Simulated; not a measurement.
input.yaml

```yaml
crystal:
  lattice:
    - [14.0, 0.0, 0.0]
    - [0.0, 14.4, 0.0]
    - [0.0, 0.0, 14.8]
  atoms:
    - { symbol: V, position: [0.5, 0.5, 0.5], spin: 3.0 }
  symmetry: { detect: false, time_reversal: true }
hamiltonian:
  xc: r2scan
  pseudopotentials:
    kind: paw
    paw:
      V: "pseudopotentials/V.paw"
basis:
  ecutwfc: 500
  fft_grid_basis: typed
kpoints:
  mp_grid: { grid: [1, 1, 1], shift: [0, 0, 0] }
magnetization:
  spin_polarized: true
scf:
  occupations: { method: fermi_dirac, width: 0.01 }
output:
  write_density: true
  write_potential: true
  elf: true
  volumetric_format: npy
```

Terminal output

```
Engine: dft, x86_64-unknown-linux-gnu
Pseudopotentials: kind: paw
Pseudopotential: V, paw, valence charge 13, recommended cutoff 500 eV (meta_gga) 
Functional definition: r2SCAN
  parameter k0 = 0.174
  parameter k1 = 0.065
  parameter a1 = 4.9479
  exchange = r2scan_x(k0 = k0, k1 = k1, a1 = a1)
  correlation = r2scan_c
Crystal: 1 atoms, lattice volume = 2983.680 Å³
Basis set: ecut = 500 eV, 75747 PW (Γ), exchange–correlation on 432×432×432 points (64 copies of the dense FFT grid, shifted against one another)
Bands: 12, of which v1, the nominal top of the filled ones, is band 7 counted from 1 (6 counted from 0)
Symmetry: 1 space group operations
k-points: 1
Non-local potential: V, projectors of the file, l = 0: 3, l = 1: 2, l = 2: 3, l = 3: 1
PAW form: soft (Blöchl's): semilocal exchange-correlation on the pseudo side does not see the compensation charge
PAW frozen core: V, regenerated for the run's functional (the file was generated under x = pbe(κ = 0.804, μ = 0.2195149727645171), c = pbe(β = 0.06672455060314922))
PAW one-centre angular grid: V, 590 points (default); XC on 160 Gauss nodes
Initial density: superposition of atomic densities (neutral atoms: chi_scale 0, normalization atom)
Starting moments: Σ|m| = 3 μB on 1 of 1 site
Initial wavefunctions: pseudopotential atomic-orbital guess
Functional: x = r2scan, c = r2scan; τ floored in thin density (d = 2e-4 eV/Å³)
SCF iter   1: F=—  HF=-2910.397704 eV  |F-HF|=—  |Δ(HF+E_count)|=         —  Δρ=8.01e-3 (↑8.01e-3 ↓1.77e-3)  dr2=2.19e0  dr2_τ=3.14e-2  dr2_m=5.43e-1  M=4.380 μB ∫|m|=4.384 μB  β_m=0.65  ethr=3.10e-3  ⟨swp⟩=7.0  Hψ=155  notcnv=0
Mixer restart at iter 1: flushing history
SCF iter   2: F=—  HF=-2910.870779 eV  |F-HF|=—  |Δ(HF+E_count)|=   4.73e-1  Δρ=2.99e-3 (↑2.99e-3 ↓1.28e-3)  dr2=7.74e-1  dr2_τ=4.15e-3  dr2_m=4.64e-2  M=4.580 μB ∫|m|=4.584 μB  β_m=1.00  ethr=3.10e-3  ⟨swp⟩=3.0  Hψ=68  notcnv=0  defer=2  κ⁻¹=1.0e0(r=1)
spin=Collinear: Resta preconditioning applied to the charge; magnetization (m = ρ↑ − ρ↓) channel mixes plain (no charge-response kernel on spin).
SCF iter   3: F=—  HF=-2911.644924 eV  |F-HF|=—  |Δ(HF+E_count)|=         —  Δρ=1.22e-3 (↑1.22e-3 ↓7.64e-4)  dr2=1.62e-1  dr2_τ=1.43e-3  dr2_m=5.32e-3  M=5.000 μB ∫|m|=5.004 μB  β_m=1.00  ethr=3.10e-3  ⟨swp⟩=4.5  Hψ=73  notcnv=0  defer=2
Mixer restart at iter 3: flushing history
SCF iter   4: F=—  HF=-2912.445201 eV  |F-HF|=—  |Δ(HF+E_count)|=         —  Δρ=5.43e-3 (↑5.43e-3 ↓6.32e-4)  dr2=3.33e-1  dr2_τ=1.22e-2  dr2_m=1.94e-1  M=4.936 μB ∫|m|=4.943 μB  β_m=1.00  ethr=1.25e-3  ⟨swp⟩=4.0  Hψ=65  notcnv=0  defer=4
...
WARN: The output density's exchange-correlation potential varies sharply where the density is thin. Do not read a vacuum level from v_tot or v_xc, or from such a field of the output density. On a cell that repeats whose density bears no net charge and no dipole along the vacuum's axis use v_es (v_loc + v_h of the components); under efield.dipole_correction with no amplitude use v_es + v_field, which holds any external_charges[].barrier, or the levels of the report's work_function block, which leave it out; under a non-zero efield.amplitude the vacuum is tilted and has no level; on a cell that repeats and bears such a dipole with no correction it is tilted too, and efield.dipole_correction with no amplitude gives each side of its ramp a level where efield: is served; in a cell that repeats whose density bears a net charge (total_charge, or a fill off its count) it is curved and has none; of a slab under crystal.periodic whose density bears no net charge use v_es, which has a level on each side, short of where the two are joined; of another it falls or rises all the way out and has none; of a slab beside external_charges read slab_vacuum_level instead, which it has where they leave it neutral. The grid or the basis barely resolves most such structure, and the values can differ between equally converged runs; as a rule a tighter scf.convergence.dr2_threshold does not remove it. Where the density itself ripples (under the LDA too) a higher basis.ecutwfc lessens it. The files hold the spikes' plane waves up to the density's cutoff. Files: v_tot_of_output_density and the like, and their columns of v_z.tsv (output.write_potential); v_xc_of_output_density and the like, and their columns of v_comp_z.tsv (output.write_potential_components). Measured: with its Gaussian average of σ = 0.25 Å subtracted twice, the exchange-correlation potential is over 0.1 eV at 59028 of the grid points where the equally averaged density (valence and model cores) is under 1e-3 e/Å³, and 1.74 eV at the most among them, at an averaged density of 1.8e-7 e/Å³. The input density's (outcome.potential() and, of a run that writes arrays, v_tot and v_xc) is over 0.1 eV, so measured, at 58975 points of its own thin density, 1.72 eV at the most. See output.write_potential in the manual, Limitations
this state was not tested for a lower state beside it, because the mixer in use, unlike msr1, does not test its closes by its own steps (another_mixer; see scf.mixing.algorithm and scf.lower_state_search)
SCF converged after 18 iterations
an eigenvalue changed by more than its tolerance at an iteration that met the thresholds in force, so the SCF went on 2 times, its first undamped step at iteration 17: the last check found none over its tolerance
Magnetization: 5.0000 μB (9.0000 up, 4.0000 down)
Absolute magnetization: 5.0070 μB (∫|ρ↑−ρ↓|, with the PAW one-centre terms)
Spin contamination: 0.0007 ħ² per cell (⟨S²⟩ above its minimum at these occupations)
Per-site moments (μB) at R_I (Å): [(4.999863160609276, 5.775)]
Free energy (F): -2912.393657 eV
Harris-Foulkes:  -2912.393657 eV  (|F-HF|=8.96e-10)
Internal energy: -2912.393657 eV  (E = F + TS)
E sigma→0 (E₀):  -2912.393657 eV
Fermi energy:    -2.350149 eV
--- Per-component energies (eV) ---
  E_band       = -394.689753
  E_kinetic    = 334.464062
  E_local      = -3133.715924  (includes V_loc(G=0)·N_el)
  E_nonlocal   = -30.819790
  E_hartree    = 1410.134769
  E_xc         = -121.201759
  E_vxc        = -179.565009  (∫ρ·V_xc dr)
  E_paw        = -1131.370105  (= ΣΔE_a)
  E_vpaw       = -220.079515  (= ΣTr[D̂ρ^β])
  E_aug_tail   = 0.000191  (compensation charges beyond the density's cutoff)
  E_vtau       = 14.756106  (kinetic-family band-sum trace: ∫τ·v_τ [+ j·A + Jᵃ·Aᵃ] dr)
  E_ewald      = -239.619320
  E_core_change = -0.265781  (= ΣΔE_core)
  E_smearing   = -0.000000  (= −TS)
  E_closure    = 0.000000  (closes the sum)
  Σ components = -2912.393657   (vs F -2912.393657, Δ=0.00e0)
--- Band table (eV) ---
  k-point 0 ↑: bands = ["-69.5383", "-42.4683", "-42.4360", "-42.4360", "-4.4040", "-3.6142", "-3.6140", "-2.7421", "-2.7420", "-1.9652", "-1.0260", "-1.0250"]
  k-point 0 ↓: bands = ["-65.5719", "-39.3054", "-37.9090", "-37.9086", "-0.8046", "0.2383", "0.4501", "0.5627", "0.5986", "0.6444", "0.7890", "0.8142"]
```

Launched by

```sh
dft run input.yaml --threads 4 --pin off --max-ram 8192MiB --backend cpu --events-out ev --progress --plain --runs-dir out
```

On 4 threads of Intel(R) Xeon(R) 6975P-C (Granite Rapids) (shared host) this took about 440 s of wall time and 1700 s of CPU time, with 5.8 GiB at the peak.
